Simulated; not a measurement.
All numbers below come from DFT PBE, scalar-relativistic, plane waves, PAW. All cells share a 420 eV cutoff and Γ-centred k meshes spaced at most about 0.3 Å⁻¹ (about 0.25 or finer for metals, 2π included). No spin polarisation.

Each guess is relaxed in cell and atoms at zero pressure, on a coarse mesh first where it starts far from rest and then on a converged one. The steps can't lower the symmetry of the start, but it can rise. Energies are static (0 K, no zero-point motion).

Two unrelaxed guesses for NaB3:

Guess 1.

```xyz
4
Lattice="3.5088 0.0000 0.0000 0.0000 3.5088 0.0000 0.0000 0.0000 3.5088" Properties=species:S:1:pos:R:3 pbc="T T T"
Na    0.0000    0.0000    0.0000
B     0.0000    1.7544    1.7544
B     1.7544    0.0000    1.7544
B     1.7544    1.7544    0.0000
```

Guess 2.

```xyz
4
Lattice="3.4825 0.0000 0.0000 0.0000 3.4825 0.0000 0.0000 0.0000 3.3972" Properties=species:S:1:pos:R:3 pbc="T T T"
Na    0.0000    0.0000    0.0000
B     0.0000    1.7412    1.6986
B     1.7412    0.0000    1.6986
B     1.7412    1.7412    0.0000
```

Task: Where do they end, and which end is lower?

Result: Both fall into one structure. Guess 1: Pm-3m at 10.8 Å³/atom → Pm-3m (Cu3Au (L1_2) type) at 8.9 Å³/atom; Guess 2: P4/mmm at 10.3 Å³/atom → Pm-3m (Cu3Au (L1_2) type) at 8.9 Å³/atom. Conventional cell: a = 3.295 Å. Around Na lie 12 B at 2.33 Å; B is surrounded by 4 Na at 2.33 Å and 8 B at 2.33 Å.

```cif
data_structure
_symmetry_space_group_name_H-M 'P 1'
_symmetry_Int_Tables_number 1
_cell_length_a 3.2955
_cell_length_b 3.2955
_cell_length_c 3.2955
_cell_angle_alpha 90.000
_cell_angle_beta 90.000
_cell_angle_gamma 90.000
_cell_volume 35.79
loop_
_atom_site_label
_atom_site_type_symbol
_atom_site_fract_x
_atom_site_fract_y
_atom_site_fract_z
_atom_site_occupancy
Na1 Na 0.00000 0.00000 0.00000 1
B1 B 0.00000 0.50000 0.50000 1
B2 B 0.50000 0.00000 0.50000 1
B3 B 0.50000 0.50000 0.00000 1
```

Ends held by symmetry can be saddle points. This end isn't the lowest form computed: that has space group Pmmn (No. 59) and lies 1.57 eV/atom below it. Even the lowest of the cells shown lies +1.82 eV/atom against the elements. Some types were kept out of the candidates beforehand, so the set may lack a known form.
